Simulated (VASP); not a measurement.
A run of VASP 6.6.1 is set up as follows.

Contents of INCAR:

```
SYSTEM = Si8H
ALGO = Fast
DIPOL = 0.5 0.5 0.500
EDIFF = 1E-6
EDIFFG = -0.02
ENCUT = 520
GGA = PS
IBRION = 2
IDIPOL = 3
ISIF = 2
ISMEAR = 0
KPAR = 8
LASPH = .True.
LCHARG = .False.
LDIPOL = .True.
LREAL = .False.
LWAVE = .False.
NELM = 120
NSW = 90
PREC = Accurate
SIGMA = 0.05
```

Contents of KPOINTS:

```
k-points
0
Gamma
  6 6 1
  0 0 0
```

The input POSCAR:

```
Si8H
1.0
    0.0000000000      6.6573457000      0.0000000000
   -5.7654304600     -3.3286729000      0.0000000000
    0.0000000000      0.0000000000     33.7719694300
Si H
24 3
Direct
    0.6666670000      0.3333330000      0.3712033700
    0.3333330000      0.6666670000      0.3712033700
    0.0000000000      0.0000000000      0.3712033700
    0.3333330000      0.3333330000      0.3944350400
    0.0000000000      0.6666670000      0.3944350400
    0.6666670000      0.0000000000      0.3944350400
    0.6666670000      0.0000000000      0.4641300600
    0.3333330000      0.3333330000      0.4641300600
    0.0000000000      0.6666670000      0.4641300600
    0.3333330000      0.0000000000      0.4873617400
    0.0000000000      0.3333330000      0.4873617400
    0.6666670000      0.6666670000      0.4873617400
    0.6666670000      0.6666670000      0.5570567500
    0.3333330000      0.0000000000      0.5570567500
    0.0000000000      0.3333330000      0.5570567500
    0.3333330000      0.6666670000      0.5802884300
    0.0000000000      0.0000000000      0.5802884300
    0.6666670000      0.3333330000      0.5802884300
    0.6666670000      0.3333330000      0.6499804900
    0.3333330000      0.6666670000      0.6499804900
    0.0000000000      0.0000000000      0.6499804900
    0.3333330000      0.3333330000      0.6732121600
    0.0000000000      0.6666670000      0.6732121600
    0.6666670000      0.0000000000      0.6732121600
    0.6666670000      0.3333330000      0.3267878400
    0.3333330000      0.6666670000      0.3267878400
    0.0000000000      0.0000000000      0.3267878400
```

Potentials or basis: VASP PAW PBE potentials, release 64 (Si, H).

The run is started by

```bash
$ cat potpaw_PBE.64/Si/POTCAR potpaw_PBE.64/H/POTCAR > POTCAR
$ mpirun -np 8 vasp_std > vasp.out
```

Question: Estimate the band gap on the k mesh.

Answer: None (metal or under the smearing width).

Question: Predict the energy gained by relaxing.

Answer: 7.4 meV/atom.

Forces in eV/Å, atoms in the order of the input:
```
Si   0.000  0.000  0.002
Si   0.000  0.000  0.002
Si   0.000  0.000  0.002
Si   0.000  0.000  0.001
Si   0.000  0.000  0.001
Si   0.000  0.000  0.001
Si   0.000  0.000 -0.003
Si   0.000  0.000 -0.003
Si   0.000  0.000 -0.003
Si   0.000  0.000  0.001
Si   0.000  0.000  0.001
Si   0.000  0.000  0.001
Si   0.000  0.000  0.002
Si   0.000  0.000  0.002
Si   0.000  0.000  0.002
Si   0.000  0.000  0.001
Si   0.000  0.000  0.001
Si   0.000  0.000  0.001
Si   0.000  0.000 -0.001
Si   0.000  0.000 -0.001
Si   0.000  0.000 -0.001
Si   0.000  0.000 -0.001
Si   0.000  0.000 -0.001
Si   0.000  0.000 -0.001
H    0.000  0.000 -0.001
H    0.000  0.000 -0.001
H    0.000  0.000 -0.001
```

Caveat: the PAW data sets were made with another functional, which shifts forces and pressure a little.

The PBEsol relaxation behind this (27 atoms in its input) took 27 min of wall time on 8 MPI ranks of Intel Xeon 6975P-C (Granite Rapids). The host was shared with other jobs.
